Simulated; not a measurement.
Level of theory: DFT PBE, scalar-relativistic, plane waves, PAW. All cells share a 420 eV cutoff and Γ-centred k meshes spaced at most about 0.3 Å⁻¹ (about 0.25 or finer for metals, 2π included). No spin polarisation in the final relaxations.

Temperature and zero-point effects are left out.

Two forms of Hf4N were relaxed alike.

A. Space group Im-3m (No. 229), cubic, a = 5.727 Å. Hf is surrounded by 2 N at 2.48 Å and 6 Hf at 2.86 Å; N is surrounded by 8 Hf at 2.48 Å.

B. Space group I4/mmm (No. 139), tetragonal, a = 4.493 Å, c = 9.199 Å. Hf on a site of symmetry mmm is surrounded by 2 N at 2.25 Å and 12 Hf at 3.16–3.27 Å; Hf on a site of symmetry 4mm is surrounded by 1 N at 2.22 Å and 12 Hf at 3.16–3.27 Å; N is surrounded by 6 Hf at 2.22–2.25 Å.

**Question.** Which form is favoured at zero pressure, and by what margin per atom?

**Answer.** B is lower, by 0.98 eV/atom. A has space group Im-3m (No. 229), 18.8 Å³/atom and no gap on its mesh; B has space group I4/mmm (No. 139), 18.6 Å³/atom and no gap. Counting Hf atoms around N (those within 1.25 times the shortest such distance or 1.15 times the sum of covalent radii), A has N 8 and B has N 6. Both come from invented guesses.

These runs have no spin–orbit coupling, which can matter for Hf. A magnetic state wasn't ruled out in cells without spin, among them Im-3m, I4/mmm. Cells relaxed within their symmetry can be saddle points.

Form B is clearly favoured over A, and the local geometry suggests why. Its N atoms have six Hf neighbours at 2.22–2.25 Å, close to the bond length in rocksalt HfN, which allows strong overlap between N 2p and Hf 5d states. The Hf atoms keep a nearly close-packed arrangement, with spacings similar to those in the elemental metal. In A, N has eight neighbours, but at 2.48 Å these contacts are stretched and individually weak, while the Hf–Hf contacts of 2.86 Å are strongly compressed. A therefore probably pays twice, in weaker Hf–N bonding and in repulsion between Hf cores.

The absence of a gap in either form fits the metal-rich composition, since N can take up only part of the Hf valence charge and the rest stays in metallic d bands. B also has the slightly smaller volume, so modest compression should not favour A. The comparison does not establish B as the ground state, because nitrogen dissolved in hexagonal close-packed Hf is a natural competitor at this composition.

Cost: of two of the runs behind this (PBE cell relaxation; inputs of 5 atoms), the shorter needed 45 s of wall time and the longer 4.2 min, on one thread of Intel Xeon Platinum 8488C (Sapphire Rapids). Launch command: `dft run input.yaml --threads 1 --pin off --max-ram 2560MiB --backend cpu --events-out ev --progress --plain --runs-dir out`. The hosts were shared with other jobs. The program was a development build.
